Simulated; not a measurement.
Relaxed sheet of SnSeS (a trial structure of the 1T type), cell area A = 12.147 Å²:

```xyz
3
Lattice="3.7451 0.0000 0.0000 -1.8726 3.2434 0.0000 0.0000 0.0000 32.0000" Properties=species:S:1:pos:R:3 pbc="T T F"
Sn    0.0000    0.0000   16.0524
S     0.0000    2.1622   17.5157
Se    1.8726    1.0811   14.4318
```

The calculation used DFT PBE+D3(BJ), scalar-relativistic, plane waves, PAW. Plane waves to 420 eV, a k mesh through Γ of 9×9×1 on the computed 3-atom cell and Gaussian smearing (0.02 eV); no spin polarisation. No periodic images along c.

Under strain along x with y held, atoms relaxed, stress positive in compression; ΔE is the free energy at this smearing, of which the stress is the derivative:

```
strain (%)  σxx (N/m)  σyy (N/m)  ΔE (meV/cell) thickness (Å)
        -2      1.470      0.334          10.88          3.109
        +2     -1.253     -0.319           9.75          3.059
```

Q: Which in-plane elastic constants follow from the stresses?

A: Central differences over Δε = 0.04 give C11 = 68.1 N/m from the stress along the strain and C12 = 16.3 N/m from the stress across it. The sheet is hexagonal, so C22 = C11: Poisson's ratio is C12/C11 = 0.24, Young's modulus (C11² − C12²)/C11 = 64 N/m and the shear modulus (C11 − C12)/2 = 25.9 N/m.

Q: Do the energies agree?

A: The second difference [ΔE(−ε) + ΔE(+ε)]/(A·ε²) = (10.88 + 9.75) meV/(12.147 Å² × 0.0004) × 16.02 N/m per eV/Å² = 68.0 N/m should equal C11 = 68.1 N/m; they differ by 0.1 %, so the two routes agree. The stress in compression and in tension differ in size because of the third-order constants.

Q: The unstrained thickness between the outer atoms is 3.084 Å. How does it respond?

A: d ln t/dε = (3.059 − 3.109)/(3.084 × 0.04) = -0.41: the sheet thins as it is stretched, as its bonds turn towards the plane.

Wall-clock times with 3 atoms in the input, where recorded: PBE+D3(BJ) cell relaxation, 68 s; PBE+D3(BJ) relaxation (3 runs), 85 s to 2.1 min each. They ran on one thread (processor not recorded). This isn't a like-for-like benchmark. The program was a development build.
